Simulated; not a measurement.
NaMg15S16: reading a single point

```yaml
crystal:
  lattice:
    - [-5.19563, 5.19563, 5.19563]
    - [5.19563, -5.19563, 5.19563]
    - [5.19563, 5.19563, -5.19563]
  atoms:
    - { symbol: Na, position: [0.00000, 0.00000, 0.00000] }
    - { symbol: Mg, position: [0.00000, 0.25000, 0.75000] }
    - { symbol: Mg, position: [0.00000, 0.50000, 0.50000] }
    - { symbol: Mg, position: [0.00000, 0.75000, 0.25000] }
    - { symbol: Mg, position: [0.25000, 0.00000, 0.75000] }
    - { symbol: Mg, position: [0.25000, 0.25000, 0.50000] }
    - { symbol: Mg, position: [0.25000, 0.50000, 0.25000] }
    - { symbol: Mg, position: [0.25000, 0.75000, 0.00000] }
    - { symbol: Mg, position: [0.50000, 0.00000, 0.50000] }
    - { symbol: Mg, position: [0.50000, 0.25000, 0.25000] }
    - { symbol: Mg, position: [0.50000, 0.50000, 0.00000] }
    - { symbol: Mg, position: [0.50000, 0.75000, 0.75000] }
    - { symbol: Mg, position: [0.75000, 0.00000, 0.25000] }
    - { symbol: Mg, position: [0.75000, 0.25000, 0.00000] }
    - { symbol: Mg, position: [0.75000, 0.50000, 0.75000] }
    - { symbol: Mg, position: [0.75000, 0.75000, 0.50000] }
    - { symbol: S, position: [0.50000, 0.50000, 0.50000] }
    - { symbol: S, position: [0.50000, 0.75000, 0.25000] }
    - { symbol: S, position: [0.50000, 0.00000, 0.00000] }
    - { symbol: S, position: [0.50000, 0.25000, 0.75000] }
    - { symbol: S, position: [0.75000, 0.50000, 0.25000] }
    - { symbol: S, position: [0.74875, 0.74875, 0.00000] }
    - { symbol: S, position: [0.74875, 0.00000, 0.74875] }
    - { symbol: S, position: [0.75000, 0.25000, 0.50000] }
    - { symbol: S, position: [0.00000, 0.50000, 0.00000] }
    - { symbol: S, position: [0.00000, 0.74875, 0.74875] }
    - { symbol: S, position: [0.00000, 0.00000, 0.50000] }
    - { symbol: S, position: [0.00000, 0.25125, 0.25125] }
    - { symbol: S, position: [0.25000, 0.50000, 0.75000] }
    - { symbol: S, position: [0.25000, 0.75000, 0.50000] }
    - { symbol: S, position: [0.25125, 0.00000, 0.25125] }
    - { symbol: S, position: [0.25125, 0.25125, 0.00000] }
```

The numbers come from plane-wave PAW DFT: r2SCAN, collinear spin, 500 eV, 3×3×3 Γ-centred k points, fermi-dirac occupations (width 0.1 eV). Nothing was relaxed.

The state carries no moments; the state need not be the lowest.

(1) Is it stable against the elements?

(2) Which atom feels the largest force, and which way?

(3) What do density and ELF say about some of the short contacts?

(4) Is there a gap?

(5) Is the cell too large or too small?

Origin: a cell with a point defect, so it need not be a known compound.

Answers

(1) -1.60 eV an atom against the elements' usual phases (free molecules for gases, crystals otherwise, with no correction for O₂ or N₂), so it is bound against them; other compounds may still compete. Relaxing would lower it.

(2) The largest is on S23 (and as large on other atoms): 0.78 eV/Å, components (0.00, -0.78, 0.00). It makes 0° with the line to a nearest neighbour, Mg9 at 2.58 Å, pointing towards it.

(3) Mg–S at 2.58 Å: least valence density 0.18 e/Å³ and ELF 0.07 there. Na–S at 2.61 Å: least valence density 0.14 e/Å³ and ELF 0.03 there. These are pseudo-fields; inside the PAW spheres they differ from the all-electron ones.

(4) It is a metal, with about 6.1 states/eV a cell as the mean within 0.25 eV of the Fermi level, mostly S p (98 %).

(5) The pressure is 1.0 GPa (compression positive), so with the atoms held at these fractions the cell would first expand.

The run behind this (32 atoms in its input) needed 71 s of wall time on 4 threads (processor not recorded). The program was a development build.
